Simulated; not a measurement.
input.yaml

```yaml
crystal:
  lattice:
    - [14.0, 0.0, 0.0]
    - [0.0, 14.4, 0.0]
    - [0.0, 0.0, 14.8]
  atoms:
    - { symbol: Mn, position: [0.5, 0.5, 0.5], spin: 5.0 }
  symmetry: { detect: false, time_reversal: true }
hamiltonian:
  xc: pbesol
  pseudopotentials:
    kind: paw
    paw:
      Mn: "pseudopotentials/Mn.paw"
basis:
  ecutwfc: 420
  fft_grid_basis: typed
kpoints:
  mp_grid: { grid: [1, 1, 1], shift: [0, 0, 0] }
magnetization:
  spin_polarized: true
scf:
  occupations: { method: fermi_dirac, width: 0.01 }
output:
  write_density: true
  write_potential: true
  elf: true
  volumetric_format: npy
```

Output

```
Warning: the record states the generating functional pbe (its physics header spells it `PBE`), which answers neither for hamiltonian.xc's functional nor for the pbesol family's — results may be inconsistent (PPs are generated against a specific XC)
Engine: dft, aarch64-unknown-linux-gnu
Pseudopotentials: kind: paw
Pseudopotential: Mn, paw, valence charge 15, recommended cutoff 420 eV (normal) 
Functional definition: PBEsol
  exchange = pbesol_x
  correlation = pbesol_c
Crystal: 1 atoms, lattice volume = 2983.680 Å³
Basis set: ecut = 420 eV, 58327 PW (Γ)
Bands: 14, of which v1, the nominal top of the filled ones, is band 8 counted from 1 (7 counted from 0)
Symmetry: 1 space group operations
k-points: 1
Non-local potential: Mn, projectors of the file, l = 0: 3, l = 1: 2, l = 2: 3, l = 3: 1
PAW form: soft (Blöchl's): semilocal exchange-correlation on the pseudo side does not see the compensation charge
PAW frozen core: Mn, regenerated for the run's functional, and the local potential with it (the file was generated under x = pbe(κ = 0.804, μ = 0.2195149727645171), c = pbe(β = 0.06672455060314922))
PAW one-centre angular grid: Mn, 590 points (default); XC on 64 Gauss nodes
Initial density: superposition of atomic densities (neutral atoms: chi_scale 0, normalization atom)
Starting moments: Σ|m| = 5 μB on 1 of 1 site
Initial wavefunctions: pseudopotential atomic-orbital guess
Functional: x = pbesol(κ = 0.804, μ = 0.12345679012345678), c = pbesol(β = 0.046)
iter 1 solved again at ethr=6.37e-4 eV; its pass at ethr=3.10e-3 eV (dr2=9.56e-2 eV) is discarded
SCF iter   1: F=—  HF=-3864.232337 eV  |F-HF|=—  |Δ(HF+E_count)|=         —  Δρ=2.39e-3 (↑2.39e-3 ↓3.95e-4)  dr2=9.86e-2  dr2_m=5.09e-2  M=5.000 μB ∫|m|=5.086 μB  β_m=0.30  ethr=6.37e-4  ⟨swp⟩=1.0  Hψ=246  notcnv=0
Mixer restart at iter 1: flushing history
spin=Collinear: Resta preconditioning applied to the charge; magnetization (m = ρ↑ − ρ↓) channel mixes plain (no charge-response kernel on spin).
SCF iter   2: F=—  HF=-3864.184966 eV  |F-HF|=—  |Δ(HF+E_count)|=   4.74e-2  Δρ=8.79e-4 (↑8.79e-4 ↓4.25e-4)  dr2=7.91e-3  dr2_m=1.11e-2  M=5.000 μB ∫|m|=5.087 μB  β_m=0.38  ethr=6.37e-4  ⟨swp⟩=3.5  Hψ=61  notcnv=0
SCF iter   3: F=—  HF=-3864.185452 eV  |F-HF|=—  |Δ(HF+E_count)|=   4.86e-4  Δρ=2.58e-4 (↑2.58e-4 ↓2.51e-4)  dr2=3.52e-4  dr2_m=1.66e-3  M=5.000 μB ∫|m|=5.091 μB  β_m=0.60  ethr=5.28e-5  ⟨swp⟩=3.5  Hψ=69  notcnv=0
SCF iter   4: F=—  HF=-3864.187215 eV  |F-HF|=—  |Δ(HF+E_count)|=   1.76e-3  Δρ=9.99e-6 (↑5.03e-6 ↓9.99e-6)  dr2=4.45e-6  dr2_m=1.34e-6  M=5.000 μB ∫|m|=5.098 μB  β_m=0.67  ethr=2.34e-6  ⟨swp⟩=4.0  Hψ=67  notcnv=0
SCF iter   5: F=—  HF=-3864.187224 eV  |F-HF|=—  |Δ(HF+E_count)|=   8.82e-6  Δρ=3.39e-6 (↑3.39e-6 ↓2.77e-6)  dr2=3.90e-7  dr2_m=2.10e-7  M=5.000 μB ∫|m|=5.099 μB  β_m=0.84  ethr=2.97e-8  ⟨swp⟩=2.5  Hψ=39  notcnv=0
iter 6 met the thresholds in force, and the SCF goes on: an eigenvalue changes by 0.63 meV, over its tolerance of 0.50 meV (output.eigenvalues, Limitations)
SCF iter   6: F=-3864.187225 eV  HF=-3864.187225 eV  |F-HF|=6.04e-9  |Δ(HF+E_count)|=   7.88e-7  Δρ=6.83e-7 (↑6.83e-7 ↓3.95e-7)  dr2=1.54e-8  dr2_m=5.83e-9  M=5.000 μB ∫|m|=5.099 μB  β_m=0.88  ethr=6.67e-10  ⟨swp⟩=3.5  Hψ=107  notcnv=0
SCF iter   7: F=-3864.187225 eV  HF=-3864.187225 eV  |F-HF|=5.19e-9  |Δ(HF+E_count)|=   1.72e-8  Δρ=1.91e-7 (↑1.91e-7 ↓1.70e-7)  dr2=7.91e-9  dr2_m=2.35e-10  M=5.000 μB ∫|m|=5.099 μB  ethr=1.03e-10  ⟨swp⟩=1.0  Hψ=74  notcnv=0
SCF 1 converged in 7 iterations: F = -3864.187225 eV  dr2 = 7.91e-9
iteration 7: the least curvature of the free energy that was read at this close is 0.241 (0.420 in the run's own bands): not negative
WARN: The output density's exchange-correlation potential varies sharply where the density is thin. Do not read a vacuum level from v_tot or v_xc, or from such a field of the output density. On a cell that repeats whose density bears no net charge and no dipole along the vacuum's axis use v_es (v_loc + v_h of the components); under efield.dipole_correction with no amplitude use v_es + v_field, which holds any external_charges[].barrier, or the levels of the report's work_function block, which leave it out; under a non-zero efield.amplitude the vacuum is tilted and has no level; on a cell that repeats and bears such a dipole with no correction it is tilted too, and efield.dipole_correction with no amplitude gives each side of its ramp a level where efield: is served; in a cell that repeats whose density bears a net charge (total_charge, or a fill off its count) it is curved and has none; of a slab under crystal.periodic whose density bears no net charge use v_es, which has a level on each side, short of where the two are joined; of another it falls or rises all the way out and has none; of a slab beside external_charges read slab_vacuum_level instead, which it has where they leave it neutral. The grid or the basis barely resolves most such structure, and the values can differ between equally converged runs; as a rule a tighter scf.convergence.dr2_threshold does not remove it. Where the density itself ripples (under the LDA too) a higher basis.ecutwfc lessens it. The files hold the spikes' plane waves up to the density's cutoff. Files: v_tot_of_output_density and the like, and their columns of v_z.tsv (output.write_potential); v_xc_of_output_density and the like, and their columns of v_comp_z.tsv (output.write_potential_components). Measured: with its Gaussian average of σ = 0.25 Å subtracted twice, the exchange-correlation potential is over 0.1 eV at 7873 of the grid points where the equally averaged density (valence and model cores) is under 1e-3 e/Å³, and 4.46 eV at the most among them, at an averaged density of 6.4e-5 e/Å³. The input density's (outcome.potential() and, of a run that writes arrays, v_tot and v_xc) is over 0.1 eV, so measured, at 7829 points of its own thin density, 4.46 eV at the most. See output.write_potential in the manual, Limitations
SCF converged after 7 iterations
an eigenvalue changed by more than its tolerance at an iteration that met the thresholds in force, so the SCF went on 1 time: the last check found none over its tolerance
Magnetization: 5.0000 μB (10.0000 up, 5.0000 down)
Absolute magnetization: 5.0988 μB (∫|ρ↑−ρ↓|, with the PAW one-centre terms)
Spin contamination: 0.0139 ħ² per cell (⟨S²⟩ above its minimum at these occupations)
Per-site moments (μB) at R_I (Å): [(5.000064097851716, 5.775)]
Free energy (F): -3864.187225 eV
Harris-Foulkes:  -3864.187225 eV  (|F-HF|=5.19e-9)
Internal energy: -3864.187225 eV  (E = F + TS)
E sigma→0 (E₀):  -3864.187225 eV
Fermi energy:    -4.018518 eV
--- Per-component energies (eV) ---
  E_band       = -539.081108
  E_kinetic    = 288.393631
  E_local      = -4773.910520  (includes V_loc(G=0)·N_el)
  E_nonlocal   = 255.360093
  E_hartree    = 2064.914201
  E_xc         = -104.614915
  E_vxc        = -134.065292  (∫ρ·V_xc dr)
  E_paw        = -1275.479553  (= ΣΔE_a)
  E_vpaw       = -304.688636  (= ΣTr[D̂ρ^β])
  E_aug_tail   = -0.000010  (compensation charges beyond the density's cutoff)
  E_ewald      = -319.019804
  E_core_change = 0.169650  (= ΣΔE_core)
  E_smearing   = -0.000000  (= −TS)
  E_closure    = -0.000000  (closes the sum)
  Σ components = -3864.187225   (vs F -3864.187225, Δ=0.00e0)
--- Band table (eV) ---
  k-point 0 ↑: bands = ["-87.0043", "-55.8380", "-55.8380", "-55.8380", "-8.0713", "-8.0713", "-8.0713", "-8.0713", "-8.0713", "-5.4292", "-1.4111", "-1.4106", "-1.4100", "-0.0643"]
  k-point 0 ↓: bands = ["-81.9205", "-50.8346", "-50.8346", "-50.8346", "-4.3529", "-3.6681", "-3.6681", "-3.6681", "-3.6681", "-3.6681", "-1.0428", "-1.0416", "-1.0401", "-0.0951"]
```

Launched by

```sh
dft run input.yaml --threads 4 --pin off --max-ram 8192MiB --backend cpu --events-out ev --progress --plain --runs-dir out
```

On 4 threads of Arm Neoverse V2 (shared host) this took about 15 s of wall time and 55 s of CPU time, with 1.6 GiB at the peak.
